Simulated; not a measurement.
# CaHg2: the cost of one run

Program: an electronic-structure code. Level of theory: DFT PBE, scalar-relativistic, plane waves, PAW. These are calculated values, not measurements.

1 further run of the same task is left out (it didn't finish).

### 1 The system as given

It takes space group P6/mmm (No. 191, hexagonal). Conventional cell: a = 4.950 Å, b = 4.950 Å, c = 3.582 Å, α = 90.00°, β = 90.00°, γ = 120.00°. Ca (site symmetry 6/mmm) has 12 Hg at 3.37 Å and 2 Ca at 3.58 Å as nearest neighbours. Around Hg (site symmetry -6m2) lie 3 Hg at 2.86 Å.

As a file:

```xyz
3
Lattice="4.9500 0.0000 0.0000 -2.4750 4.2869 0.0000 0.0000 0.0000 3.5818" Properties=species:S:1:pos:R:3 pbc="T T T"
Ca    0.0000    0.0000    0.0000
Hg    0.0000    2.8579    1.7909
Hg    2.4750    1.4290    1.7909
```

The structure comes from the Materials Project (structure only).

### 2 A distortion of lower symmetry

What differs from the listed cell: strain xx, yy, zz, yz, xz, xy = -1.2, -1.2, +0.3, +0.0, +0.0, +0.0 %; atoms moved by 0.03 Å root mean square, at most 0.04 Å.

Input file input.yaml:

```yaml
crystal:
  lattice:
    - [4.8903999524, 0.0, 0.0]
    - [-2.4451999762, 4.2352105935, 0.0]
    - [0.0, 0.0, 3.5923644746]
  atoms:
    - { symbol: Ca, position: [0.0, 0.0, 0.0] }
    - { symbol: Hg, position: [0.33333333, 0.66666667, 0.4897419273] }
    - { symbol: Hg, position: [0.66666667, 0.33333333, 0.5102580727] }
basis:
  ecutwfc: 420
kpoints:
  mp_grid: { grid: [9, 9, 10] }
hamiltonian:
  xc: pbe
scf:
  occupations: { method: gaussian, width: 0.1 }
output:
  forces: true
  stress: true
  eigenvalues: true
  populations: true
```

On the command line:

```
> dft run input.yaml --threads 1 --pin off --max-ram 1331MiB --backend cpu --events-out ev --progress --plain --runs-dir out
```

Q: Estimate wall time and peak memory on 1 thread of an x86-64 CPU, shared host.

About 24 s, with a peak of 0.45 GiB.
